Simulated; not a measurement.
Level of theory: DFT PBE, scalar-relativistic, plane waves, PAW. All cells share a 420 eV cutoff and Γ-centred k meshes spaced at most about 0.3 Å⁻¹ (about 0.25 or finer for metals, 2π included). No spin polarisation in the final relaxations.

These are static total energies at zero pressure. All come from trial cells, and lower structures may exist.

Problem. These unrelaxed guesses for Ta2B2O are each relaxed within their symmetry. Order them by the energy at which they end, lowest first.
1.

```cif
data_structure
_symmetry_space_group_name_H-M 'P-6m2'
_symmetry_Int_Tables_number 187
_cell_length_a 3.1364
_cell_length_b 3.1364
_cell_length_c 7.3647
_cell_angle_alpha 90.000
_cell_angle_beta 90.000
_cell_angle_gamma 120.000
_cell_volume 62.74
loop_
_atom_site_label
_atom_site_type_symbol
_atom_site_symmetry_multiplicity
_atom_site_Wyckoff_symbol
_atom_site_fract_x
_atom_site_fract_y
_atom_site_fract_z
_atom_site_occupancy
Ta1 Ta 1 a 0.00000 0.00000 0.00000 1
Ta2 Ta 1 d 0.33333 0.66667 0.50000 1
B1 B 2 h 0.33333 0.66667 0.24290 1
O1 O 1 b 0.00000 0.00000 0.50000 1
```

2.

```cif
data_structure
_symmetry_space_group_name_H-M 'I4/mmm'
_symmetry_Int_Tables_number 139
_cell_length_a 3.4721
_cell_length_b 3.4721
_cell_length_c 9.8706
_cell_angle_alpha 90.000
_cell_angle_beta 90.000
_cell_angle_gamma 90.000
_cell_volume 118.99
loop_
_atom_site_label
_atom_site_type_symbol
_atom_site_symmetry_multiplicity
_atom_site_Wyckoff_symbol
_atom_site_fract_x
_atom_site_fract_y
_atom_site_fract_z
_atom_site_occupancy
Ta1 Ta 4 e 0.00000 0.00000 0.38518 1
B1 B 4 d 0.00000 0.50000 0.25000 1
O1 O 2 a 0.00000 0.00000 0.00000 1
```

3.

```cif
data_structure
_symmetry_space_group_name_H-M 'P-3m1'
_symmetry_Int_Tables_number 164
_cell_length_a 3.5471
_cell_length_b 3.5471
_cell_length_c 5.6735
_cell_angle_alpha 90.000
_cell_angle_beta 90.000
_cell_angle_gamma 120.000
_cell_volume 61.82
loop_
_atom_site_label
_atom_site_type_symbol
_atom_site_symmetry_multiplicity
_atom_site_Wyckoff_symbol
_atom_site_fract_x
_atom_site_fract_y
_atom_site_fract_z
_atom_site_occupancy
Ta1 Ta 2 d 0.66667 0.33333 0.76885 1
B1 B 2 d 0.66667 0.33333 0.37852 1
O1 O 1 a 0.00000 0.00000 0.00000 1
```

4.

```cif
data_structure
_symmetry_space_group_name_H-M 'Cmmm'
_symmetry_Int_Tables_number 65
_cell_length_a 6.7903
_cell_length_b 6.8822
_cell_length_c 3.2874
_cell_angle_alpha 90.000
_cell_angle_beta 90.000
_cell_angle_gamma 90.000
_cell_volume 153.63
loop_
_atom_site_label
_atom_site_type_symbol
_atom_site_symmetry_multiplicity
_atom_site_Wyckoff_symbol
_atom_site_fract_x
_atom_site_fract_y
_atom_site_fract_z
_atom_site_occupancy
Ta1 Ta 4 h 0.22600 0.00000 0.50000 1
B1 B 4 i 0.50000 0.75000 0.00000 1
O1 O 2 a 0.00000 0.00000 0.00000 1
```

Solution. 3 (ends in P-3m1, 0 meV/atom), 4 (ends in Cmmm, 0.53 eV/atom), 2 (ends in I4/mmm, 0.58 eV/atom), 1 (ends in P-6m2, 0.68 eV/atom).

Spin–orbit coupling, which can matter for Ta, is left out. Cells relaxed within their symmetry can be saddle points. Some types were kept out of the candidates beforehand, so the set may lack a known form.

Cost: 4 of the runs behind this (PBE cell relaxation; inputs of 5 atoms) took 41 s to 2.5 min of wall time each, on one thread of Arm Neoverse V2. Launch command: `dft run input.yaml --threads 1 --pin off --max-ram 2560MiB --backend cpu --events-out ev --progress --plain --runs-dir out`. The hosts were shared, so the times are rough. The program was a development build.
